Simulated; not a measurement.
# How far is this SiO₂ from the hull?

The calculation used an electronic-structure code, DFT PBE, scalar-relativistic, plane waves, PAW. Settings: cutoff 420 eV, Γ-centred meshes spaced at most about 0.3 Å⁻¹ (2π included), Gaussian smearing. No spin polarisation.

The zero of energy is the elements' standard structures at the same level (O₂ as a molecule); no fitted shifts are applied.

Temperature and zero-point effects are left out.

The competitors are the elements and 3 reference phases of this chemical system (from databases or known types: Si3O, SiO, SiO2), relaxed at the same level; some compounds that the Crystallography Open Database lists (SiO3) aren't among them, so the margin is a lower bound.

The candidate was reached from: 3-, 6-connected net.

```cif
data_structure
_symmetry_space_group_name_H-M 'C2/m'
_symmetry_Int_Tables_number 12
_cell_length_a 5.0097
_cell_length_b 7.6885
_cell_length_c 4.7412
_cell_angle_alpha 90.000
_cell_angle_beta 117.422
_cell_angle_gamma 90.000
_cell_volume 162.10
loop_
_atom_site_label
_atom_site_type_symbol
_atom_site_symmetry_multiplicity
_atom_site_Wyckoff_symbol
_atom_site_fract_x
_atom_site_fract_y
_atom_site_fract_z
_atom_site_occupancy
Si1 Si 4 g 0.50000 0.17928 0.00000 1
Si2 Si 2 d 0.50000 0.00000 0.50000 1
O1 O 4 i 0.69447 0.00000 0.27149 1
O2 O 8 j 0.71219 0.16944 0.78281 1
```

Problem. Where does it stand against these competitors?

Solution. Not the lowest form: another structure of the same formula lies lower. Its formation energy is -2.500 eV/atom. The lowest competing phase at this composition is this:

```
phase      space group  source  share of atoms  ΔE_f (eV/atom)
 SiO2  I-42d (No. 122)     COD          1.0000          -2.786
```

The candidate lies 0.29 eV/atom above this phase. Its margin to the true hull is at least that. The candidate matches no cell in the subsets of the Crystallography Open Database and the Materials Project at hand. A phase this far over the hull is unlikely to be made. Checks: no imaginary mode on a 2×2×2 q mesh.
